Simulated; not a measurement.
All numbers below come from an electronic-structure code, DFT PBE, scalar-relativistic, plane waves, PAW. Settings: cutoff 420 eV, Γ-centred meshes spaced at most about 0.3 Å⁻¹, and about 0.25 Å⁻¹ or finer for metals (2π included), Gaussian smearing. No spin polarisation.

Energies over the elements count from the elements' standard structures at the same level, with no fitted energy shifts.

All energies are static (0 K, no zero-point motion). Larger cells and other orderings weren't all tried, so the list isn't exhaustive.

A search for Zr3B gave 5 distinct relaxed structures. Coordination counts Zr atoms around B (those within 1.25 times the shortest such distance or 1.15 times the sum of covalent radii; a plus sign parts nearer from farther groups). Cells relaxed within their symmetry can be saddle points.

Question: What is the best candidate for Zr3B?

Answer: The one with the anti-AlF3 type, space group R-3c (No. 167), reached from: AlF3 type (R-3c). It has a = 5.823 Å, c = 16.377 Å, 20.0 Å³/atom, no gap on the mesh. Zr is surrounded by 2 B at 2.38 Å and 12 Zr at 3.35–3.37 Å; around B lie 6 Zr at 2.38 Å. Its energy over the elements is −0.17 eV/atom. A negative formation energy is needed for stability but isn't enough: competing phases decide. An observed structure of this formula, if there is one, may be missing.

```cif
data_structure
_symmetry_space_group_name_H-M 'P 1'
_symmetry_Int_Tables_number 1
_cell_length_a 6.4114
_cell_length_b 6.4114
_cell_length_c 6.4114
_cell_angle_alpha 54.019
_cell_angle_beta 54.019
_cell_angle_gamma 54.019
_cell_volume 160.32
loop_
_atom_site_label
_atom_site_type_symbol
_atom_site_fract_x
_atom_site_fract_y
_atom_site_fract_z
_atom_site_occupancy
Zr1 Zr 0.58231 0.91769 0.25000 1
Zr2 Zr 0.25000 0.58231 0.91769 1
Zr3 Zr 0.91769 0.25000 0.58231 1
Zr4 Zr 0.41769 0.08231 0.75000 1
Zr5 Zr 0.75000 0.41769 0.08231 1
Zr6 Zr 0.08231 0.75000 0.41769 1
B1 B 0.00000 0.00000 0.00000 1
B2 B 0.50000 0.50000 0.50000 1
```

Question: How much higher is the Pm-3n structure with 18.3 Å³/atom and coordination B 12 (reached from: Mo3Os type (Pm-3n))?

Answer: 0.42 eV/atom. It has the A15 type. It has no gap on its mesh.

Question: How much higher is the P6/mmm structure with 20.2 Å³/atom and coordination B 2+6 (reached from: Li3N type (P6/mmm))?

Answer: 0.43 eV/atom. It has the Li3N type. It has no gap on its mesh.
